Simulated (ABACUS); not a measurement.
# WC (Cmmm) in ABACUS: reference runs

Aim: a first look at WC with PBE, on the cell as given and on a disturbed one.

All numbers are computed with ABACUS 3.10.1; they aren't measurements. Logs are shortened: lines on timing, memory, paths and dates and some standing lists are left out, and cuts for length are marked.

## 1. The crystal as given

Symmetry: Cmmm, No. 65, orthorhombic system. Conventional cell: a = 3.281 Å, b = 4.236 Å, c = 4.309 Å, α = 90.00°, β = 90.00°, γ = 90.00°. Around W (site symmetry mmm) lie 4 W at 2.68 Å and 8 C at 2.71 to 3.02 Å. Around C (site symmetry mmm) lie 4 C at 2.68 Å and 8 W at 2.71 to 3.02 Å.

The cell was built by a generator and needn't be a form met in nature.

## 2. Single point, PBE

INPUT reads:

```
INPUT_PARAMETERS
suffix              WC
calculation         scf
basis_type          pw
pseudo_dir          ./
symmetry            1
dft_functional      pbe
ecutwfc             82
pseudo_rcut         7
nspin               1
nbands              13
ks_solver           dav
smearing_method     fd
smearing_sigma      0.00367493
scf_thr             1e-08
scf_nmax            100
mixing_type         broyden
mixing_beta         0.7
cal_force           1
cal_stress          1
kpar                4
```

STRU reads:

```
ATOMIC_SPECIES
W 183.8400 W.upf
C 12.0110 C.upf

LATTICE_CONSTANT
1.8897261246

LATTICE_VECTORS
1.6403461100 -2.1180379000 0.0000000000
1.6403461100 2.1180379000 0.0000000000
0.0000000000 0.0000000000 4.3094211000

ATOMIC_POSITIONS
Direct

W
0.0
1
0.5000000000 0.5000000000 0.5000000000 1 1 1

C
0.0
1
0.0000000000 0.0000000000 0.0000000000 1 1 1
```

KPT reads:

```
K_POINTS
0
Gamma
10 10 6 0 0 0
```

Potentials or basis: PseudoDojo NC SR 0.4.1 PBE standard, plane waves.

Run with:

```sh
$ OMP_NUM_THREADS=1 mpirun -np 4 abacus > log
```

running log:

```text
ABACUS v3.10.1

               Atomic-orbital Based Ab-initio Computation at UStc

 ------------------------------------------------------------------------------------

 READING GENERAL INFORMATION
                           global_out_dir = OUT.WC/
                           global_in_card = INPUT
                               pseudo_dir = ./
                              orbital_dir =
                                    DSIZE = 4
                                    GSIZE = 1
[... 5 lines left out ...]

 READING ATOM TYPE 1
                               atom label = W
                      L=0, number of zeta = 1
                      L=1, number of zeta = 1
                      L=2, number of zeta = 1
             number of atom for this type = 1

 READING ATOM TYPE 2
                               atom label = C
                      L=0, number of zeta = 1
                      L=1, number of zeta = 1
                      L=2, number of zeta = 1
             number of atom for this type = 1

                        TOTAL ATOM NUMBER = 2
DIRECT COORDINATES
    atom                   x                   y                   z     mag                  vx                  vy                  vz
taud_W1            0.5000000000        0.5000000000        0.5000000000  0.0000        0.0000000000        0.0000000000        0.0000000000
taud_C1            0.0000000000        0.0000000000        0.0000000000  0.0000        0.0000000000        0.0000000000        0.0000000000

                          Volume (Bohr^3) = 202.076
                             Volume (A^3) = 29.9445

 Lattice vectors: (Cartesian coordinate: in unit of a_0)
             +1.64035            -2.11804                  +0
             +1.64035            +2.11804                  +0
                   +0                  +0            +4.30942
 Reciprocal vectors: (Cartesian coordinate: in unit of 2 pi/a_0)
            +0.304814           -0.236068                  +0
            +0.304814           +0.236068                  -0
                   -0                  -0            +0.23205
 The esolver type has been set to : ksdft_pw

                PAO radial cut off (Bohr) = 7

 Read in pseudopotential file is W.upf
                     pseudopotential type = NC
          exchange-correlation functional = PBE
                 nonlocal core correction = 1
                        valence electrons = 14
                                     lmax = 3
                           number of zeta = 4
                     number of projectors = 8
                           L of projector = 0
                           L of projector = 0
                           L of projector = 1
                           L of projector = 1
                           L of projector = 2
                           L of projector = 2
                           L of projector = 3
                           L of projector = 3
                PAO radial cut off (Bohr) = 7

 Read in pseudopotential file is C.upf
                     pseudopotential type = NC
          exchange-correlation functional = PBE
                 nonlocal core correction = 1
                        valence electrons = 4
                                     lmax = 1
                           number of zeta = 2
                     number of projectors = 4
                           L of projector = 0
                           L of projector = 0
                           L of projector = 1
                           L of projector = 1
     initial pseudo atomic orbital number = 14

 SETUP THE ELECTRONS NUMBER
             electron number of element W = 14
       total electron number of element W = 14
             electron number of element C = 4
       total electron number of element C = 4
            AUTOSET number of electrons:  = 18
                           occupied bands = 9
                                   NBANDS = 13
                                   NLOCAL = 18

%%%%%%%%%%%%%%%%%%%%%%%%%%%%%%%%%%%%%%%%%%%%%%%%%%%%%%%%%%%%%%%%%%%%%%%%%%%%%%%%%%%%%%%%%%%%%%%%%%%%%%%%%%
 Warning: the number of valence electrons in pseudopotential > 6 for W: [Xe] 4f14 5d4 6s2
 Pseudopotentials with additional electrons can yield (more) accurate outcomes, but may be less efficient.
 If you're confident that your chosen pseudopotential is appropriate, you can safely ignore this warning.
%%%%%%%%%%%%%%%%%%%%%%%%%%%%%%%%%%%%%%%%%%%%%%%%%%%%%%%%%%%%%%%%%%%%%%%%%%%%%%%%%%%%%%%%%%%%%%%%%%%%%%%%%%

 SETUP THE PLANE WAVE BASIS
 energy cutoff for charge/potential (unit:Ry) = 328
            fft grid for charge/potential = [ 30, 30, 48 ]
                        fft grid division = [ 1, 1, 1 ]
        big fft grid for charge/potential = [ 30, 30, 48 ]
                                     nbxx = 43200
                                     nrxx = 43200

 SETUP PLANE WAVES FOR CHARGE/POTENTIAL
                    number of plane waves = 20329
[... 82 lines left out ...]
K-POINTS REDUCTION ACCORDING TO SYMMETRY
     IBZ    DIRECT_X    DIRECT_Y    DIRECT_Z  WEIGHT  ibz2bz
       1  0.00000000  0.00000000  0.00000000  0.0017       0
       2  0.10000000  0.00000000  0.00000000  0.0067       1
       3  0.20000000  0.00000000  0.00000000  0.0067       2
       4  0.30000000  0.00000000  0.00000000  0.0067       3
       5  0.40000000  0.00000000  0.00000000  0.0067       4
       6  0.50000000  0.00000000  0.00000000  0.0033       5
[... 22 lines left out ...]
      29  0.50000000  0.40000000  0.00000000  0.0067      45
      30 -0.40000000  0.40000000  0.00000000  0.0033      46
[... 94 further k points ...]

                               nkstot now = 124
[... K-POINTS DIRECT COORDINATES: 124 rows ...]

           k-point number in this process = 31
       minimum distributed K point number = 31
[... stars of the k points ...]

[... K-POINTS CARTESIAN COORDINATES: 31 rows ...]

[... K-POINTS DIRECT COORDINATES: 31 rows ...]

 SETUP PLANE WAVES FOR WAVE FUNCTIONS
     energy cutoff for wavefunc (unit:Ry) = 82
              fft grid for wave functions = [ 30, 30, 48 ]
                    number of plane waves = 3471
                         number of sticks = 201

 PARALLEL PW FOR WAVE FUNCTIONS
     PROC   COLUMNS(POT)             PW
        1            201           3471
 --------------- sum -------------------
        1            201           3471

 SETUP NONLOCAL PSEUDOPOTENTIALS IN PLANE WAVE BASIS
 W non-local projectors:
 projector 1 L=0
 projector 2 L=0
 projector 3 L=1
 projector 4 L=1
 projector 5 L=2
 projector 6 L=2
 projector 7 L=3
 projector 8 L=3
 C non-local projectors:
 projector 1 L=0
 projector 2 L=0
 projector 3 L=1
 projector 4 L=1
      TOTAL NUMBER OF NONLOCAL PROJECTORS = 40

 Init Non-Local PseudoPotential table :
 Init Non-Local-Pseudopotential done.

                                     npwx = 2565

 Make real space PAO into reciprocal space.
       max mesh points in Pseudopotential = 701
     dq(describe PAO in reciprocal space) = 0.01
                                    max q = 1091

 number of pseudo atomic orbitals for W is 4
WARNING: norm of atomic wavefunction # 3 of atomic type W is 0.999307, renormalized
WARNING: norm of atomic wavefunction # 4 of atomic type W is 0.996227, renormalized

 number of pseudo atomic orbitals for C is 2
WARNING: norm of atomic wavefunction # 1 of atomic type C is 0.999989, renormalized
WARNING: norm of atomic wavefunction # 2 of atomic type C is 0.999518, renormalized

 -------------------------------------------
 SELF-CONSISTENT
 -------------------------------------------
                                 init_chg = atomic

 PW ALGORITHM --------------- ION=   1  ELEC=   1--------------------------------
 Notice: Threshold on eigenvalues was too large.
 hsover_error=0.18 > DRHO=0.156665
 Origin diag ethr = 0.01
 New diag ethr = 0.000870362

 Density error is 0.16005072718
                          Error Threshold = 0.000870362431356
----------------------------------------------------------
     Energy           Rydberg                 eV
----------------------------------------------------------
 E_KohnSham     -163.2852132958      -2221.6092999680
 E_Harris       -165.8385198246      -2256.3488174999
 E_Fermi        1.0271419261         13.9749828492
----------------------------------------------------------
[... 75 lines left out ...]
 Density error is 2.45996804401e-09
                          Error Threshold = 1.28009902286e-09
----------------------------------------------------------
     Energy           Rydberg                 eV
----------------------------------------------------------
 E_KohnSham     -163.3512656415      -2222.5079882361
 E_KS(sigma->0) -163.3507286700      -2222.5006823638
 E_Harris       -163.3511587520      -2222.5065339295
 E_band         -13.1703755798       -179.1921526860
 E_one_elec     -39.5497457474       -538.1018966166
 E_Hartree      26.5177922566        360.7930730703
 E_xc           -36.7745831844       -500.3438728824
 E_Ewald        -113.5436550233      -1544.8406800628
 E_entropy(-TS) -0.0010739430        -0.0146117447
 E_descf        0.0000000000         0.0000000000
 E_exx          0.0000000000         0.0000000000
 E_Fermi        1.0046733748         13.6692825259
----------------------------------------------------------

 charge density convergence is achieved
 final etot is -2222.5079882 eV
 EFERMI = 13.669282526 eV

 STATE ENERGY(eV) AND OCCUPATIONS    NSPIN == 1
 1/31 kpoint (Cartesian) = 0.0000 0.0000 0.0000 (2565 pws)
       1       -61.1390     0.00333333
       2       -25.4229     0.00333333
       3       -24.7884     0.00333333
       4       -24.5315     0.00333333
       5        1.38100     0.00333333
       6        8.07860     0.00333333
       7        10.2607     0.00333333
       8        10.4616     0.00333333
       9        15.4967    4.46512e-19
      10        15.7364    3.69636e-21
      11        15.7804    1.53572e-21
      12        16.3380    2.20067e-26
      13        16.3860    8.43406e-27
[... 61 lines left out ...]
 6/31 kpoint (Cartesian) = 0.15241 -0.11803 0.0000 (2544 pws)
       1       -61.0589     0.00666667
       2       -25.7453     0.00666667
       3       -25.2951     0.00666667
       4       -24.6260     0.00666667
       5        4.57651     0.00666667
       6        7.84101     0.00666667
       7        8.86721     0.00666667
       8        9.97287     0.00666667
       9        15.5238    5.19699e-19
      10        15.5528    2.90874e-19
      11        16.2635    1.95272e-25
      12        17.1649    2.89454e-33
      13        18.0112    1.28953e-40

[... levels at 25 further k points ...]

------------------------------------------------------------------------------------------
 TOTAL-FORCE (eV/Angstrom)
------------------------------------------------------------------------------------------
                        W1         0.0000000000         0.0000000000         0.0000000000
                        C1         0.0000000000         0.0000000000         0.0000000000
------------------------------------------------------------------------------------------

----------------------------------------------------------------
 TOTAL-STRESS (KBAR)
----------------------------------------------------------------
      -353.0523725500         0.0000000000         0.0000000000
        -0.0000000000       -26.2698867776         0.0000000000
         0.0000000000         0.0000000000      -586.7918315930
----------------------------------------------------------------
 TOTAL-PRESSURE: -322.038030 KBAR

 --------------------------------------------
 !FINAL_ETOT_IS -2222.5079882361151249 eV
 --------------------------------------------
```

Run time: 28 s. Hardware: 4 MPI ranks of AMD EPYC 7R13 (Zen 3), shared host; peak memory 0.36 GiB.

What came out:

| Quantity | Value |
| --- | --- |
| Free energy | -2222.5080 eV |
| Pressure | -32.2 GPa |
| Band gap on the k mesh | none (metal or under the smearing width) |

Caveat: the pressure on the cell as given is tens of GPa.

(Continued in part 2 of 2.)
